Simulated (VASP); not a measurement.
The system is TlGa.

```
Tl Ga
1.0
     0.00000    3.02488    3.02488
     3.02488    0.00000    3.02488
     3.02488    3.02488    0.00000
Tl Ga
1 1
Direct
  0.00000 0.00000 0.00000
  0.50000 0.50000 0.50000
```

The cell was built by a generator and needn't be a form met in nature.

| Property | Result |
| --- | --- |
| Program | VASP 6.6.1 |
| Task | relaxation of cell and atoms |
| Functional | r2SCAN |
| Potentials or basis | VASP PAW PBE potentials, release 64 (Tl_d, Ga_d) |
| Cutoff | 600 eV |
| k mesh | 8 × 8 × 8 |
| Occupations | methfessel-paxton, width 0.1 eV |
| Spin | no spin polarisation |

At the start: pressure -2.6 GPa; volume 27.68 Å³/atom.

**Question.** Where does the relaxation end?

**Answer.** Over 3 steps the energy falls by 19.5 meV/atom and the volume is 25.45 Å³/atom (-8.0 %); space group Fm-3m (No. 225, to 0.05 Å).

The path:
| step | energy change (eV) | largest force (eV/Å) | pressure (GPa) | volume (Å³) |
| --- | --- | --- | --- | --- |
| 1 | 0.0000 | 0.0000 | -2.56 | 55.35 |
| 2 | -0.0368 | 0.0000 | -0.71 | 51.89 |
| 3 | -0.0391 | 0.0000 | -0.01 | 50.91 |

Final structure:
```xyz
2
Lattice="0.0000 2.9416 2.9416 2.9416 0.0000 2.9416 2.9416 2.9416 0.0000" Properties=species:S:1:pos:R:3 pbc="T T T"
Tl    0.0000    0.0000    0.0000
Ga    2.9416    2.9416    2.9416
```

Caveat: the PAW data sets were made with another functional, which shifts forces and pressure a little.

Run time: the r2SCAN cell relaxation behind this (2 atoms in its input) took 4.7 min (wall time) on one MPI rank of Intel Xeon Platinum 8375C (Ice Lake). The command was `mpirun -np 1 vasp_std > vasp.out`. The host was shared with other jobs.
